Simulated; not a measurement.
A crystal relaxed with r2SCAN in a plane-wave code has space group I-42m (No. 121) and a = 5.481 Å, c = 10.896 Å.

| atom | site | x | y | z |
| --- | --- | --- | --- | --- |
| B | 4d | 0.0000 | 0.5000 | 0.2500 |
| Xx | 8i | 0.2283 | 0.7717 | 0.3677 |
| B | 2b | 0.5000 | 0.5000 | 0.0000 |
| Ga | 2a | 0.0000 | 0.0000 | 0.0000 |

With r2SCAN the valence top lies at Γ and the conduction bottom at M, 0.45 eV higher; the smallest vertical gap, at Γ, is 0.46 eV. Least and direct gap differ so little that the kind isn't settled. The lowest empty level at Γ lies only 14 meV higher, so the place of the conduction bottom isn't settled. With HSE06 the valence top lies at Γ and the conduction bottom at M, 0.80 eV higher; the smallest vertical gap, at Γ, is 0.83 eV. The lowest empty level at Γ lies only 32 meV higher, so the place of the conduction bottom isn't settled. Meshes: r2SCAN 6×6×6, HSE06 4×4×4.

Question: Which element is Xx?
A. As
B. Nb
C. Sb
D. Bi

Answer: C. Xx is Sb: GaB₃Sb₄ as one 8-atom ordering (I-42m) on the zincblende lattice. B is surrounded by 4 Sb at 2.33 Å; Sb is surrounded by 3 B at 2.28–2.33 Å and 1 Ga at 2.55 Å; B is surrounded by 4 Sb at 2.28 Å; Ga is surrounded by 4 Sb at 2.55 Å.

These are computed values for a spin-unpolarised cell that may be hypothetical; none is a measurement.

Spin-orbit coupling is left out, which matters wherever the heavy atoms make up the band edges.

The meshes of the hybrids are coarse, so their gaps aren't converged to the digits shown.

Time and hardware: 6 timed runs behind this (inputs of 8 atoms) took 13 s to 3.5 min of wall time each (median 43 s), on 4 threads of Intel Xeon Platinum 8259CL (Skylake/Cascade Lake). For example: r2SCAN single point, 14 s; r2SCAN relaxation, 55 s; HSE06 single point, 3.2 min. Each time covers all that its run computed. The hosts were shared, and the program was a development build.
